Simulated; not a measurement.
A relaxation computed with an electronic-structure code, from input to last step.

```yaml
crystal:
  lattice:
    - [4.6629220453, 0.0, 0.0]
    - [-2.3314610226, 4.0382089471, 0.0]
    - [0.0, 0.0, 8.1462399506]
  atoms:
    - { symbol: Zr, position: [0.3333333333, 0.6666666667, 0.25] }
    - { symbol: Zr, position: [0.6666666667, 0.3333333333, 0.75] }
    - { symbol: Ta, position: [0.0, 0.0, 0.25] }
    - { symbol: Ta, position: [0.0, 0.0, 0.75] }
    - { symbol: Ta, position: [0.3333333333, 0.6666666667, 0.5833] }
    - { symbol: Ta, position: [0.6666666667, 0.3333333333, 0.0833] }
    - { symbol: Ta, position: [0.3333333333, 0.6666666667, 0.9167] }
    - { symbol: Ta, position: [0.6666666667, 0.3333333333, 0.4167] }
basis:
  ecutwfc: 420
kpoints:
  mp_grid: { grid: [6, 6, 2] }
hamiltonian:
  xc: pbe
scf:
  occupations: { method: gaussian, width: 0.1 }
  lower_state_search: "off"
output:
  forces: true
  stress: true
  eigenvalues: true
relax:
  adjacent_minimum: "off"
  f_tol: 0.04
  max_steps: 70
  cell: { stress_tol: 0.4 }
```

```bash
dft run input.yaml --threads 1 --pin off --max-ram 2560MiB --backend cpu --events-out ev --progress --plain --runs-dir out
```

All numbers below come from DFT PBE, scalar-relativistic, plane waves, PAW.

Of 6 frames 6 are shown, positions in Å and forces in eV/Å; the SCF threshold varies from step to step. Steps run on the plane waves of an earlier cell, with a Pulay correction in the pressure. The basis is chosen afresh for the last frame, the zero of the energies, and at times for earlier ones too; energy and pressure step there, also at an unchanged geometry.

```xyz
8
Lattice="4.6629 0.0000 0.0000 -2.3315 4.0382 0.0000 0.0000 0.0000 8.1462" Properties=species:S:1:pos:R:3:forces:R:3 pbc="T T T" step=1 free_energy_over_end_meV_per_atom=57.56 pressure_GPa=11.39
Zr    0.0000    2.6921    2.0366    0.0000    0.0000    0.0000
Zr    2.3315    1.3461    6.1097    0.0000    0.0000    0.0000
Ta    0.0000    0.0000    2.0366    0.0000    0.0000    0.0000
Ta    0.0000    0.0000    6.1097    0.0000    0.0000    0.0000
Ta    0.0000    2.6921    4.7517    0.0000    0.0000   -0.1948
Ta    2.3315    1.3461    0.6786    0.0000    0.0000   -0.1948
Ta    0.0000    2.6921    7.4677    0.0000    0.0000    0.1948
Ta    2.3315    1.3461    3.3945    0.0000    0.0000    0.1948
8
Lattice="4.8902 0.0000 0.0000 -2.4451 4.2351 0.0000 0.0000 0.0000 8.3199" Properties=species:S:1:pos:R:3:forces:R:3 pbc="T T T" step=2 free_energy_over_end_meV_per_atom=24.81 pressure_GPa=-6.23
Zr    0.0000    2.8234    2.0800    0.0000    0.0000    0.0000
Zr    2.4451    1.4117    6.2399    0.0000    0.0000    0.0000
Ta    0.0000    0.0000    2.0800    0.0000    0.0000    0.0000
Ta    0.0000    0.0000    6.2399    0.0000    0.0000    0.0000
Ta    0.0000    2.8234    4.8423    0.0000    0.0000    0.5246
Ta    2.4451    1.4117    0.6823    0.0000    0.0000    0.5246
Ta    0.0000    2.8234    7.6376    0.0000    0.0000   -0.5246
Ta    2.4451    1.4117    3.4776    0.0000    0.0000   -0.5246
8
Lattice="4.8241 0.0000 0.0000 -2.4120 4.1778 0.0000 0.0000 0.0000 8.2112" Properties=species:S:1:pos:R:3:forces:R:3 pbc="T T T" step=3 free_energy_over_end_meV_per_atom=2.80 pressure_GPa=-0.76
Zr    0.0000    2.7852    2.0528    0.0000    0.0000    0.0000
Zr    2.4120    1.3926    6.1584    0.0000    0.0000    0.0000
Ta    0.0000    0.0000    2.0528    0.0000    0.0000    0.0000
Ta    0.0000    0.0000    6.1584    0.0000    0.0000    0.0000
Ta    0.0000    2.7852    4.7933    0.0000    0.0000    0.2237
Ta    2.4120    1.3926    0.6877    0.0000    0.0000    0.2237
Ta    0.0000    2.7852    7.5234    0.0000    0.0000   -0.2237
Ta    2.4120    1.3926    3.4178    0.0000    0.0000   -0.2237
8
Lattice="4.8330 0.0000 0.0000 -2.4165 4.1855 0.0000 0.0000 0.0000 8.1572" Properties=species:S:1:pos:R:3:forces:R:3 pbc="T T T" step=4 free_energy_over_end_meV_per_atom=0.70 pressure_GPa=-0.03
Zr    0.0000    2.7904    2.0393    0.0000    0.0000    0.0000
Zr    2.4165    1.3952    6.1179    0.0000    0.0000    0.0000
Ta    0.0000    0.0000    2.0393    0.0000    0.0000    0.0000
Ta    0.0000    0.0000    6.1179    0.0000    0.0000    0.0000
Ta    0.0000    2.7904    4.7804    0.0000    0.0000    0.0408
Ta    2.4165    1.3952    0.7018    0.0000    0.0000    0.0408
Ta    0.0000    2.7904    7.4554    0.0000    0.0000   -0.0408
Ta    2.4165    1.3952    3.3768    0.0000    0.0000   -0.0408
8
Lattice="4.8382 0.0000 0.0000 -2.4191 4.1900 0.0000 0.0000 0.0000 8.1418" Properties=species:S:1:pos:R:3:forces:R:3 pbc="T T T" step=5 free_energy_over_end_meV_per_atom=0.61 pressure_GPa=0.02
Zr    0.0000    2.7933    2.0355    0.0000    0.0000    0.0000
Zr    2.4191    1.3967    6.1064    0.0000    0.0000    0.0000
Ta    0.0000    0.0000    2.0355    0.0000    0.0000    0.0000
Ta    0.0000    0.0000    6.1064    0.0000    0.0000    0.0000
Ta    0.0000    2.7933    4.7756    0.0000    0.0000   -0.0011
Ta    2.4191    1.3967    0.7047    0.0000    0.0000   -0.0011
Ta    0.0000    2.7933    7.4372    0.0000    0.0000    0.0011
Ta    2.4191    1.3967    3.3662    0.0000    0.0000    0.0011
8
Lattice="4.8382 0.0000 0.0000 -2.4191 4.1900 0.0000 0.0000 0.0000 8.1418" Properties=species:S:1:pos:R:3:forces:R:3 pbc="T T T" step=6 free_energy_over_end_meV_per_atom=0.00 pressure_GPa=0.04
Zr    0.0000    2.7933    2.0355    0.0000    0.0000    0.0000
Zr    2.4191    1.3967    6.1064    0.0000    0.0000    0.0000
Ta    0.0000    0.0000    2.0355    0.0000    0.0000    0.0000
Ta    0.0000    0.0000    6.1064    0.0000    0.0000    0.0000
Ta    0.0000    2.7933    4.7756    0.0000    0.0000   -0.0008
Ta    2.4191    1.3967    0.7047    0.0000    0.0000   -0.0008
Ta    0.0000    2.7933    7.4372    0.0000    0.0000    0.0008
Ta    2.4191    1.3967    3.3662    0.0000    0.0000    0.0008
```

The start puts this composition into another compound's structure type, which needn't suit it. At the end the space group is P6_3/mmc (tolerance 0.05 Å).

Time: 57 s on 1 thread of Arm Neoverse V1 (shared host), peak memory 0.48 GiB.

The k mesh is coarse. Spin–orbit coupling is left out, which can shift energies with elements as heavy as these.